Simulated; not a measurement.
ScB₂ in the AlB2-type structure

Method: PBE, scalar-relativistic; no spin polarisation; PAW, 420 eV, 12×12×10 k-mesh, Gaussian smearing of 0.05 eV; PAW files: the program's generated set soft_2.

```cif
data_structure
_symmetry_space_group_name_H-M 'P6/mmm'
_symmetry_Int_Tables_number 191
_cell_length_a 3.1437
_cell_length_b 3.1437
_cell_length_c 3.5203
_cell_angle_alpha 90.000
_cell_angle_beta 90.000
_cell_angle_gamma 120.000
_cell_volume 30.13
loop_
_atom_site_label
_atom_site_type_symbol
_atom_site_symmetry_multiplicity
_atom_site_Wyckoff_symbol
_atom_site_fract_x
_atom_site_fract_y
_atom_site_fract_z
_atom_site_occupancy
Sc1 Sc 1 a 0.00000 0.00000 0.00000 1
B1 B 2 d 0.33333 0.66667 0.50000 1
```

The start was a prototype's sites filled with these elements; the Crystallography Open Database holds the compound in this structure.

**Question.** Which orbitals carry the states at the Fermi level, and how many states are there?

**Answer.** Within 0.1 eV of it: Sc 3d 69 %, B 2p 28 % (shares among the projected shells). The density of states at the Fermi level is about 0.95 states/eV per cell, averaged over 0.3 eV.

Density of states (tetrahedra, averaged over 0.4 eV; states/eV per cell of 3 atoms; energy in eV from the Fermi level; projections on Löwdin-orthogonalised atomic orbitals, summed over sites):

```
    E  total  Sc 3d  B 2p  B 2s  Sc 4s  Sc 3p
-5.65   0.51   0.07  0.30  0.13   0.01   0.01
-5.25   0.53   0.07  0.33  0.11   0.01   0.01
-4.85   0.60   0.08  0.39  0.09   0.02   0.01
-4.45   0.76   0.10  0.52  0.08   0.03   0.01
-4.05   0.87   0.11  0.63  0.07   0.02   0.01
-3.65   0.97   0.14  0.71  0.07   0.02   0.01
-3.25   1.10   0.17  0.81  0.07   0.03   0.02
-2.85   1.26   0.21  0.94  0.05   0.02   0.02
-2.45   1.51   0.26  1.15  0.04   0.03   0.03
-2.05   2.20   0.50  1.59  0.03   0.03   0.04
-1.65   1.82   0.49  1.27  0.02   0.01   0.03
-1.25   1.18   0.40  0.74  0.01   0.00   0.01
-0.85   0.95   0.41  0.52  0.00   0.00   0.01
-0.45   0.83   0.47  0.34  0.01   0.00   0.00
-0.05   0.94   0.63  0.28  0.01   0.01   0.00
 0.35   0.87   0.62  0.21  0.01   0.02   0.00
 0.75   0.66   0.49  0.15  0.00   0.01   0.00
 1.15   0.41   0.31  0.08  0.00   0.01   0.00
 1.55   0.20   0.16  0.04  0.00   0.00   0.00
 1.95   0.45   0.34  0.10  0.00   0.00   0.00
 2.35   0.78   0.59  0.16  0.00   0.01   0.00
 2.75   1.22   0.93  0.25  0.01   0.01   0.00
 3.15   1.73   1.27  0.34  0.06   0.01   0.00
 3.55   1.79   1.44  0.26  0.04   0.01   0.00
 3.95   2.04   1.67  0.27  0.05   0.01   0.00
 4.35   2.30   1.88  0.31  0.06   0.01   0.00
 4.75   3.16   2.54  0.43  0.12   0.02   0.00
 5.15   2.71   2.15  0.35  0.15   0.02   0.00
```

With 17 valence electrons in the calculation's cell and no magnetic order, the bands, two electrons each, can't all be full or empty: band theory demands a metal. (Only strong correlation, outside this picture, could make a Mott insulator of it.)

Spin polarisation wasn't tried.

The PBE single point behind this (3 atoms in its input) took 14 s of wall time on 2 threads of Arm Neoverse V1, with a peak memory of 0.36 GiB. Launch command: `dft run input.yaml --threads 2 --pin off --max-ram 2662MiB --backend cpu --events-out ev --progress --plain --runs-dir out`. The host was shared, and the program was a development build.
